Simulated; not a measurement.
Method: DFT PBE, scalar-relativistic, plane waves, PAW. Settings: cutoff 420 eV, Γ-centred meshes spaced at most about 0.3 Å⁻¹, and about 0.25 Å⁻¹ or finer for metals (2π included), Gaussian smearing. No spin polarisation.

Temperature and zero-point effects are left out.

Two forms of Zn2Cl were relaxed alike.

A.

```
CELL_PARAMETERS angstrom
1.83675 1.06045 5.53518
-1.83675 1.06045 5.53518
0.00000 -2.12089 5.53518
ATOMIC_POSITIONS crystal
Zn 0.25102 0.25102 0.25102
Zn 0.66944 0.66944 0.66944
Cl 0.81163 0.81163 0.81163
```

B.

```
CELL_PARAMETERS angstrom
3.64007 0.00000 0.00000
-1.82003 3.15239 0.00000
0.00000 0.00000 5.24337
ATOMIC_POSITIONS crystal
Zn 0.33333 0.66667 0.36037
Zn 0.66667 0.33333 0.63963
Cl 0.00000 0.00000 0.00000
```

Problem. Which form is favoured at zero pressure, and by what margin per atom?

Solution. A is lower, by 50 meV/atom. A has space group R3m (No. 160), 21.6 Å³/atom and no gap on its mesh; B has space group P-3m1 (No. 164), 20.1 Å³/atom and no gap. Counting Cl atoms around Zn (those within 1.25 times the shortest such distance or 1.15 times the sum of covalent radii; the shortest distance is added where it is long for a bond; a slash parts the counts of unlike sites), A has Zn 1/3 from 2.8 Å and B has Zn 3 from 2.8 Å. The lower one is the more open, so pressure narrows the difference. Both come from invented guesses. The lowest form computed isn't among them: it has space group P222_1 (No. 17), 21.0 Å³/atom and lies 22 meV/atom below the best shown.

In R3m, P-3m1 an odd number of electrons in the primitive cell allows no gap without spin; a larger cell or a magnetic state could open one. Cells relaxed within their symmetry can be saddle points. Some structure types and database cells were kept out of the candidates from the start, so a known form may be missing.
